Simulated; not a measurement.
Structure: a 15-atom cell of La2Y4O9 built on the B-type structure (relaxed group C2/m), at its r2SCAN minimum. Space group C2/m (No. 12), monoclinic; a = 14.336 Å, b = 3.564 Å, c = 8.880 Å, β = 101.0° in the conventional setting, 14.85 Å³ an atom. Y has 7 O at 2.23–2.66 Å; Y has 6 O at 2.18–2.56 Å; La has 7 O at 2.36–2.76 Å; O has 3 Y at 2.23–2.49 Å and 2 La at 2.52 Å; O has 1 Y at 2.18 Å and 3 La at 2.36–2.38 Å; O has 3 Y at 2.23–2.66 Å and 1 La at 2.42 Å; O has 4 Y at 2.23–2.48 Å; O has 4 Y at 2.56 Å and 2 La at 2.76 Å.

```
Y La O
1.0
     7.16800   -1.78182   -0.05366
     7.16800    1.78182   -0.05366
    -1.62611    0.00000    8.72997
Y La O
4 2 9
Direct
  0.63320 0.63320 0.49059
  0.36680 0.36680 0.50941
  0.03204 0.03204 0.80972
  0.96796 0.96796 0.19028
  0.68866 0.68866 0.14172
  0.31134 0.31134 0.85828
  0.12245 0.12245 0.29176
  0.82903 0.82903 0.03853
  0.79559 0.79559 0.38755
  0.46841 0.46841 0.34154
  0.53159 0.53159 0.65846
  0.50000 0.50000 0.00000
  0.17097 0.17097 0.96147
  0.20441 0.20441 0.61245
  0.87755 0.87755 0.70824
```

The questions ask for values computed with a plane-wave code on this geometry. Note: simulated data, non-magnetic, for a generated structure that need not be the stable one.

Task: Is there a gap with PBE, and of what kind?

Result: PBE gives an indirect gap of 3.79 eV, from Γ to Y₂; the least direct gap is 3.99 eV at k = (3/8, 3/8, -1/4).

Task: Estimate the gap with HSE06 on 4×4×2.

Result: With HSE06 the valence top lies at Γ and the conduction bottom at Y₂, 5.27 eV higher; the smallest vertical gap, at k = (3/8, 3/8, -1/4), is 5.50 eV. The gap differs by +1.48 eV from PBE's.

Task: How does the gap change from PBE to PBE0 (4×4×2)?

Result: PBE0 gives an indirect gap of 6.03 eV, from Γ to Y₂; the least direct gap is 6.25 eV at k = (3/8, 3/8, -1/4). The gap differs by +2.24 eV from PBE's.

The runs are scalar-relativistic, without spin-orbit coupling.

Coordinates of k points refer to the reciprocal vectors of the primitive cell of the runs.

The meshes of the hybrids are coarse, so their gaps aren't converged to the digits shown.

Wall times with 15 atoms in the input: PBE band structure, 26 s; r2SCAN relaxation, 85 s; HSE06 single point, 3.8 min; PBE0 single point, 4.5 min; PBE relaxation, 5.4 min. They ran on one NVIDIA H100 GPU, with 2 threads of AMD EPYC 7R13 (Zen 3). Each time covers all that its run computed. The hosts were shared, and the program was a development build.
